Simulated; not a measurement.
Theory: DFT PBE, scalar-relativistic, plane waves, PAW. Settings: cutoff 420 eV, Γ-centred meshes spaced at most about 0.3 Å⁻¹, and about 0.25 Å⁻¹ or finer for metals (2π included), Gaussian smearing. No spin polarisation.

All energies are static (0 K, no zero-point motion).

Two relaxed structures of YSiF₃:

1.

```xyz
10
Lattice="7.9849 0.0000 0.0000 0.0000 7.9849 0.0000 0.0000 0.0000 3.7161" Properties=species:S:1:pos:R:3 pbc="T T T"
Y     0.0000    3.9925    1.8580
Y     3.9925    0.0000    1.8580
Si    3.9925    3.9925    0.0000
Si    0.0000    0.0000    0.0000
F     7.1038    3.1113    0.0000
F     4.8736    7.1038    0.0000
F     3.9925    3.9925    1.8580
F     0.8811    4.8736    0.0000
F     3.1113    0.8811    0.0000
F     0.0000    0.0000    1.8580
```

2.

```xyz
10
Lattice="3.4982 2.0197 3.9836 -3.4982 2.0197 3.9836 0.0000 -4.0394 3.9836" Properties=species:S:1:pos:R:3 pbc="T T T"
Y     0.0000    0.0000    8.9631
Y     0.0000    0.0000    2.9877
Si    0.0000    0.0000    5.9754
Si    0.0000    0.0000    0.0000
F     2.4231    0.1576    6.9713
F    -1.3481    2.0197    6.9713
F    -1.0751   -2.1773    6.9713
F    -2.4231   -0.1576    4.9795
F     1.3481   -2.0197    4.9795
F     1.0751    2.1773    4.9795
```

Question: Which is lower in energy, and by how much?

Answer: Cell 2 is lower, by 0.32 eV/atom. Cell 1 has space group P4/mbm (No. 127), 23.7 Å³/atom and no gap on its mesh; cell 2 has space group R-3c (No. 167), 16.9 Å³/atom and no gap. Counting F atoms around Si and Y (those within 1.25 times the shortest such distance or 1.15 times the sum of covalent radii, 1.27 where that leaves under three; the shortest distance is added where it exceeds 1.18 times the sum of covalent radii), cell 1 has Y 4, Si 2 and cell 2 has Y 3, Si 6 from 2.6 Å. Both come from invented guesses.

Weakly bound directions are ill-defined at this level, which has no dispersion term (P4/mbm), and this can change margins and order among such cells. Cells relaxed within their symmetry can be saddle points.
